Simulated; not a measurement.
Computed with an electronic-structure code, DFT PBE, scalar-relativistic, plane waves, PAW. Settings: cutoff 420 eV, Γ-centred meshes spaced at most about 0.3 Å⁻¹ (2π included), Gaussian smearing. No spin polarisation in the final relaxations.

These are static total energies at zero pressure.

Two forms of ZnCd₅S₆ were relaxed alike.

A.

```
Zn Cd S
1.0
     4.12028    0.00000    0.00000
     0.00000    4.12028    0.00000
     0.00000    0.00000   17.64591
Zn Cd S
1 5 6
Direct
  0.50000 0.50000 0.50000
  0.00000 0.00000 0.00000
  0.50000 0.50000 0.17182
  0.00000 0.00000 0.34368
  0.00000 0.00000 0.65632
  0.50000 0.50000 0.82818
  0.50000 0.00000 0.25775
  0.00000 0.50000 0.42989
  0.50000 0.00000 0.57011
  0.00000 0.50000 0.74225
  0.50000 0.00000 0.91409
  0.00000 0.50000 0.08591
```

B.

```
Zn Cd S
1.0
     4.12915    0.00000    0.00000
    -2.06458    3.57595    0.00000
     0.00000    0.00000   20.33620
Zn Cd S
1 5 6
Direct
  0.33333 0.66667 0.66654
  0.00000 0.00000 0.99584
  0.66667 0.33333 0.82534
  0.00000 0.00000 0.50687
  0.66667 0.33333 0.33650
  0.33333 0.66667 0.16617
  0.00000 0.00000 0.87016
  0.66667 0.33333 0.69917
  0.33333 0.66667 0.55094
  0.00000 0.00000 0.38116
  0.66667 0.33333 0.21082
  0.33333 0.66667 0.04048
```

**Question.** Which arrangement of the elements on these sites is preferred, and by what margin?

**Answer.** A is lower, by 7 meV/atom. The two share one framework of sites and differ in which element sits where. A has Zn and Cd ordered on zinc blende sites, space group P-4m2 (No. 115), 25.0 Å³/atom and a gap of 1.12 eV on its mesh; B has Zn and Cd ordered on zinc blende sites, space group P3m1 (No. 156), 25.0 Å³/atom and a gap of 1.09 eV. Counting S atoms around Cd and Zn (those within 1.25 times the shortest such distance or 1.15 times the sum of covalent radii, 1.27 where that leaves under three), A and B both have Zn 4, Cd 4. In A, Zn is surrounded by 4 S at 2.40 Å; Cd on a site of symmetry -4m2 has 4 S at 2.56 Å; S on its first site has 4 Cd at 2.56 Å; 4 more sites not described. In B, around Zn lie 4 S at 2.35–2.47 Å; Cd on its first site is surrounded by 4 S at 2.55–2.56 Å; S on its first site is surrounded by 4 Cd at 2.55–2.56 Å; 9 more sites not described. Both come from invented guesses.

Kohn–Sham gaps at this level usually fall short of measured ones. Cells relaxed within their symmetry can be saddle points.

Cost: of two of the runs behind this (PBE cell relaxation; inputs of 12 atoms), the shorter took 5.8 min of wall time and the longer 6 min, on one thread of Arm Neoverse V2. Launch command: `dft run input.yaml --threads 1 --pin off --max-ram 2560MiB --backend cpu --events-out ev --progress --plain --runs-dir out`. The hosts were shared with other jobs. The program was a development build.
